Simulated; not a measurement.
# HgO: relaxation of cell and atoms with PBEsol+D3(BJ)

HgO:

```
CELL_PARAMETERS angstrom
3.38139 0.00000 0.00000
0.00000 3.38139 0.00000
0.00000 0.00000 3.38139
ATOMIC_POSITIONS crystal
Hg 0.50000 0.50000 0.50000
O 0.00000 0.00000 0.00000
```

The cell was built by a generator and needn't be a form met in nature.

| Item | Value |
| --- | --- |
| Program | unnamed code |
| Task | relaxation of cell and atoms |
| Functional | PBEsol |
| Dispersion | D3(BJ) |
| Potentials or basis | built-in PAW |
| Cutoff | 420 eV (not typed: the program's choice for these potentials) |
| k mesh | 8 × 8 × 8 |
| Occupations | fermi-dirac, width 0.05 eV |
| Spin | no spin polarisation |

- Relaxed volume: 12.70 Å³/atom
- Relaxed cell: a = 2.939 Å, b = 2.939 Å, c = 2.939 Å, α = 90.00°, β = 90.00°, γ = 90.00°
- Space group after relaxing (to 0.05 Å): Pm-3m (No. 221)
- Energy gained by relaxing: 696.1 meV/atom
- Ionic steps: 8
- Pressure after relaxing: 0.0 GPa
- Band gap on the k mesh: none (metal or under the smearing width)

The path:
```
step  energy change (eV)  largest force (eV/Å)  volume (Å³)
   1              0.0000                0.0000        38.66
   2             -0.7154                0.0000        33.28
   3             -1.2597                0.0000        28.42
   4             -1.3996                0.0000        25.29
   5             -1.3996                0.0000        25.48
   6             -1.3922                0.0000        25.48
   7             -1.3927                0.0000        25.39
   8             -1.3923                0.0000        25.39
```

Final structure:
```yaml
crystal:
  lattice:
    - [2.93932, 0.00000, 0.00000]
    - [0.00000, 2.93932, 0.00000]
    - [0.00000, 0.00000, 2.93932]
  atoms:
    - { symbol: Hg, position: [0.50000, 0.50000, 0.50000] }
    - { symbol: O, position: [0.00000, 0.00000, 0.00000] }
```

Levels at points of the mesh, in eV from the Fermi level:
| k point | band 10 | band 11 | band 12 | band 13 | band 14 | band 15 | band 16 | band 17 |
| --- | --- | --- | --- | --- | --- | --- | --- | --- |
| (0.00, 0.00, 0.00) | -4.86 | -3.46 | -1.52 | -1.52 | -1.52 | 15.29 | 15.29 | 15.44 |
| (0.00, 0.00, -0.50) | -4.77 | -3.45 | 0.00 | 0.00 | 3.81 | 4.05 | 13.24 | 14.10 |
| (0.00, -0.50, -0.50) | -4.19 | -4.17 | -4.17 | -0.84 | 1.74 | 8.28 | 8.28 | 15.35 |
| (-0.50, -0.50, -0.50) | -4.15 | -0.25 | -0.25 | -0.25 | 5.24 | 5.24 | 5.24 | 6.27 |

Run time: 5.4 s on 2 threads of Arm Neoverse V2, with other jobs on the host, peak memory 0.3 GiB.

Caveat: the volume moved by over 15 %; the plane-wave basis is chosen anew once the cell has moved, so the energies of steps on either side of that aren't comparable; the pressure holds a Pulay correction of +0.5 GPa for the finite cutoff; pairwise dispersion overbinds metals, which lowers pressure and volume; the PAW data sets come from PBE, with cores solved anew for the run's functional, which leaves a small shift of forces and pressure. The run has no spin-orbit coupling, so splittings on Hg are missing.
